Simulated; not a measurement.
All numbers below come from DFT PBE, scalar-relativistic, plane waves, PAW. Settings: cutoff 420 eV, Γ-centred meshes spaced at most about 0.3 Å⁻¹, and about 0.25 Å⁻¹ or finer for metals (2π included), Gaussian smearing. No spin polarisation.

Temperature and zero-point effects are left out.

Two forms of SiAs₄ were relaxed alike.

A.

```
CELL_PARAMETERS angstrom
-1.78011 2.81071 5.14317
1.78011 -2.81071 5.14317
1.78011 2.81071 -5.14317
ATOMIC_POSITIONS crystal
Si 0.00000 0.00000 0.00000
As 0.10189 0.34516 0.75672
As 0.89811 0.65484 0.24328
As 0.41156 0.65484 0.75672
As 0.58844 0.34516 0.24328
```

B.

```
CELL_PARAMETERS angstrom
-3.99580 3.99580 1.74941
3.99580 -3.99580 1.74941
3.99580 3.99580 -1.74941
ATOMIC_POSITIONS crystal
Si 0.00000 0.00000 0.00000
As 0.85516 0.71904 0.57420
As 0.28096 0.85516 0.13612
As 0.71904 0.14484 0.86388
As 0.14484 0.28096 0.42580
```

Question: Which would you expect to be lower, and how large is the difference?

Answer: B is lower, by 59 meV/atom. A has space group Immm (No. 71), 20.6 Å³/atom and no gap on its mesh; B has space group I4/m (No. 87), 22.3 Å³/atom and no gap. Counting As atoms around Si (those within 1.25 times the shortest such distance or 1.15 times the sum of covalent radii, 1.27 where that leaves under three; the shortest distance is added where it exceeds 1.18 times the sum of covalent radii), A has Si 8 from 2.8 Å and B has Si 4. B holds As–As chains (shortest 2.48 Å); in A the shortest As–As distance is 2.65 Å, near bonding range too. The lower one is the more open, so pressure narrows the difference. Even the lower one lies +0.25 eV/atom against the reference forms of the elements (uncorrected), so neither is stable at this level. In A, Si has 8 As at 2.79 Å; As has 4 As at 2.65–2.89 Å, 2 Si at 2.79 Å and 1 As at 3.19 Å. In B, around Si lie 4 As at 2.53 Å; around As lie 2 As at 2.48 Å and 1 Si at 2.53 Å. Both come from invented guesses. The lowest form computed isn't among them: it has space group P-3m1 (No. 164), 22.0 Å³/atom and lies 33 meV/atom below the best shown.

Cells relaxed within their symmetry can be saddle points. Some types were kept out of the candidates beforehand, so the set may lack a known form.
